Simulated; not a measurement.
## Polymorphs of Hf₂TaN₃

These are results of an electronic-structure code, DFT PBE, scalar-relativistic, plane waves, PAW, not measurements. Settings: cutoff 420 eV, Γ-centred meshes spaced at most about 0.3 Å⁻¹, and about 0.25 Å⁻¹ or finer for metals (2π included), Gaussian smearing. Spin is collinear in cells that carry moments; the others ran without spin or lost their moments.

Energies over the elements count from the elements' standard structures at the same level (N₂ as a molecule), with no fitted energy shifts.

These are static total energies at zero pressure. Only the structures computed here compete, so a lower one can exist. These runs have no spin–orbit coupling, which can matter for Hf and Ta. The magnetic state reached may not be the lowest.

Invented guesses were relaxed alike, and ends that match in structure, energy and magnetic state were merged. ΔE counts from the first row. Coordination counts N atoms around Hf and Ta (those within 1.25 times the shortest such distance or 1.15 times the sum of covalent radii, 1.27 where that leaves under three; a plus sign parts nearer from farther groups; the shortest distance is added where it exceeds 1.18 times the sum of covalent radii; a slash parts the counts of unlike sites). The ends were matched against large subsets of the Crystallography Open Database and the Materials Project, so a missing match doesn't prove that a structure is unreported.

```
#            reached from  type and space group  atoms  Å³/atom                 coordination  ΔE (meV/atom)  gap on mesh (eV)           moments  in databases
1    Dy2CuAg3 type (P4mm)         P4mm (No. 99)      6     12.8               Hf 5/6, Ta 4+1              0              0.00              none      no match
2    Ti2Be3Ga type (R-3m)        R-3m (No. 166)      6     13.6                   Hf 3, Ta 6            603              0.00              none      no match
3  LaAl3Pd2 type (P6/mmm)      P6/mmm (No. 191)      6     13.5       Hf 6, Ta 12 from 3.2 Å            746              0.00  parallel, 0.9 μB      no match
4             random cell      P6/mmm (No. 191)      6     13.0               Hf 2+3, Ta 2+6           1297              0.00              none      no match
5             random cell      P6/mmm (No. 191)      6     20.8        Hf 6 from 3.5 Å, Ta 6           2936              0.00              none      no match
6             random cell      P6/mmm (No. 191)      6     16.2  Hf 1+6, Ta 14+12 from 4.9 Å           3065              0.00              none      no match
```

The lowest: Space group P4mm (No. 99), tetragonal, a = 3.094 Å, c = 8.015 Å. Hf on its first site has 6 N at 2.20–2.32 Å, 4 Hf at 3.09 Å and 4 Ta at 3.19 Å; around Hf on its second site lie 4 N at 2.20 Å, 1 N at 2.35 Å, 4 Hf at 3.09 Å and 1 Ta at 3.15 Å; around Ta lie 4 N at 2.19 Å, 1 N at 2.52 Å, 4 Ta at 3.09 Å and 5 Hf at 3.15–3.19 Å; around N on its first site lie 5 Hf at 2.20–2.30 Å; N on its second site is surrounded by 4 Ta at 2.19 Å and 1 Hf at 2.32 Å; 1 more site not described. Its energy over the elements is −1.19 eV/atom. It lies below the elements, which doesn't yet make it stable against other compounds or structures. An observed structure of this formula, if there is one, may be missing.

```cif
data_structure
_symmetry_space_group_name_H-M 'P 1'
_symmetry_Int_Tables_number 1
_cell_length_a 3.0941
_cell_length_b 3.0941
_cell_length_c 8.0151
_cell_angle_alpha 90.000
_cell_angle_beta 90.000
_cell_angle_gamma 90.000
_cell_volume 76.73
loop_
_atom_site_label
_atom_site_type_symbol
_atom_site_fract_x
_atom_site_fract_y
_atom_site_fract_z
_atom_site_occupancy
Hf1 Hf 0.00000 0.00000 0.92455 1
Hf2 Hf 0.50000 0.50000 0.60807 1
Ta1 Ta 0.50000 0.50000 0.21491 1
N1 N 0.00000 0.00000 0.63760 1
N2 N 0.00000 0.00000 0.21375 1
N3 N 0.50000 0.50000 0.90112 1
```

The second: Space group R-3m (No. 166), trigonal, a = 5.588 Å, c = 9.025 Å. Hf is surrounded by 3 N at 2.10 Å, 1 Ta at 2.85 Å, 3 Ta at 3.23 Å, 4 Hf at 3.24–3.32 Å and 6 N at 3.25 Å; Ta is surrounded by 6 N at 2.21 Å, 2 Hf at 2.85 Å and 6 Hf at 3.23 Å; N has 2 Hf at 2.10 Å and 2 Ta at 2.21 Å. Counting N atoms around Hf and Ta, the first has Hf 5/6, Ta 4+1 and the second has Hf 3, Ta 6. Cells relaxed within their symmetry can be saddle points. Some candidate types were left out of the draw beforehand, so a known form may be missing.
